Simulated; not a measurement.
Theory: DFT PBE, scalar-relativistic, plane waves, PAW. All cells share a 420 eV cutoff and Γ-centred k meshes spaced about 0.3 Å⁻¹ or finer (0.25 for metals, 2π included). No spin polarisation.

Relaxed structures of Ta4Al, with energies over the first row. Coordination counts all near atoms (those within 1.25 times the shortest distance at each site; a plus sign parts nearer from farther groups).

| # | form | sites | V (Å³/atom) | coordination | ΔE (meV/atom) |
| --- | --- | --- | --- | --- | --- |
| 1 | I4/mmm | Ta 4e, 4e; Al 2a | 17.7 | Ta 14, Al 10+4 | 0 |
| 2 | Fmmm | Ta 8i, 8i; Al 4a | 17.8 | Ta 8+6, Al 8+6 | 35 |
| 3 | R-3m | Ta 6c, 6c; Al 3a | 17.9 | Ta 8+6, Al 8+6 | 96 |
| 4 | I4/m | Ta 8h; Al 2a | 18.0 | Ta 12, Al 12 | 118 |

A further structure, relaxed alike:

```
CELL_PARAMETERS angstrom
-3.59789 3.59789 1.74125
3.59789 -3.59789 1.74125
3.59789 3.59789 -1.74125
ATOMIC_POSITIONS crystal
Ta 0.40394 0.80175 0.20569
Ta 0.80175 0.59606 0.39780
Ta 0.59606 0.19825 0.79431
Ta 0.19825 0.40394 0.60220
Al 0.00000 0.00000 0.00000
```

**Question.** Place it among the others.

**Answer.** It falls between rows 2 and 3, 63 meV/atom above row 1, with space group I4/m (No. 87) and 18.0 Å³/atom. Counting all near atoms, this cell has Ta 14, Al 8+6 and row 1 has Ta 14, Al 10+4. Ta has 6 Ta at 2.84–2.91 Å, 2 Al at 2.87 Å, 3 Ta at 3.17–3.22 Å, 1 Al at 3.24 Å and 2 Ta at 3.48 Å; Al is surrounded by 8 Ta at 2.87 Å, 4 Ta at 3.24 Å and 2 Al at 3.48 Å.

The k mesh leaves some 4 meV/atom of noise in the energy of each metallic cell. Spin–orbit coupling, which can matter for Ta, is left out. With atoms moved at random, row 1, row 2 and the further cell came back. Row 3 and row 4 had no clear such test and can be saddle points.

Wall time of the runs, where recorded: PBE cell relaxation (5 runs, 5 atoms), 73 s to 4.3 min each on one thread; PBE phonon run, 5.6 min on 3 threads. They ran on Intel Xeon at 2.7 GHz. Launch command of the longest: `dft run input.yaml --threads 3 --pin off --max-ram 7680MiB --backend cpu --events-out ev --progress --plain --runs-dir out`. Each time covers all that its run computed. The hosts were shared, and the program was a development build.
